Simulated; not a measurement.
**AlB₃P₄: which arrangement of Al and B?**

These are results of DFT PBE, scalar-relativistic, plane waves, PAW, not measurements. Settings: cutoff 420 eV, Γ-centred meshes spaced at most about 0.3 Å⁻¹ (2π included), Gaussian smearing. No spin polarisation.

Temperature and zero-point effects are left out. Each row is a relaxed arrangement of Al and B on shared sites of the zinc blende type. The column n gives the unlike atoms among the 12 nearest shared sites, averaged over those sites; energies count from the lowest row.

| row | space group | source | atoms | n (of 12) | V (Å³/atom) | gap on mesh (eV) | ΔE (meV/atom) |
| --- | --- | --- | --- | --- | --- | --- | --- |
| 1 | P-4m2 (No. 115) | invented | 8 | 4.00 | 13.76 | 0.52 | 0 |
| 2 | P-43m (No. 215) | invented | 8 | 6.00 | 13.96 | 0.96 | 83 |
| 3 | I-42m (No. 121) | invented | 8 | 6.00 | 13.83 | 0.92 | ? |

The cell of row 3:

```cif
data_structure
_symmetry_space_group_name_H-M 'I-42m'
_symmetry_Int_Tables_number 121
_cell_length_a 4.8101
_cell_length_b 4.8101
_cell_length_c 9.5614
_cell_angle_alpha 90.000
_cell_angle_beta 90.000
_cell_angle_gamma 90.000
_cell_volume 221.23
loop_
_atom_site_label
_atom_site_type_symbol
_atom_site_symmetry_multiplicity
_atom_site_Wyckoff_symbol
_atom_site_fract_x
_atom_site_fract_y
_atom_site_fract_z
_atom_site_occupancy
Al1 Al 2 a 0.00000 0.00000 0.00000 1
B1 B 2 b 0.50000 0.50000 0.00000 1
B2 B 4 d 0.50000 0.00000 0.25000 1
P1 P 8 i 0.22275 0.22275 0.36544 1
```

Task: Estimate the missing energy, and say where the row ranks.

Result: 21 meV/atom, above row 1 and below row 2. The count n alone doesn't order these rows. Rows 2 and 3 share n and still differ by 62 meV/atom, so farther pairs, strain or a change of electronic state count too. Row 3: Al is surrounded by 4 P at 2.28 Å; around B on a site of symmetry -42m lie 4 P at 1.99 Å; B on a site of symmetry -4 has 4 P at 2.04 Å; P is surrounded by 3 B at 1.99–2.04 Å and 1 Al at 2.28 Å.

Kohn–Sham gaps at this level usually fall short of measured ones. The one arrangement computed on the wurtzite type lies 50 meV/atom higher than the lowest row. Only small cells were tried; in real samples the shared sites are often disordered. Some structure types and database cells were kept out of the candidates from the start, so a known form may be missing.

Run times: 4 of the runs behind this (PBE cell relaxation; inputs of 8 atoms) took 23 to 96 s of wall time each, on one thread of Intel Xeon at 2.7 GHz. Launch command: `dft run input.yaml --threads 1 --pin off --max-ram 2560MiB --backend cpu --events-out ev --progress --plain --runs-dir out`. The hosts were shared, and the program was a development build.
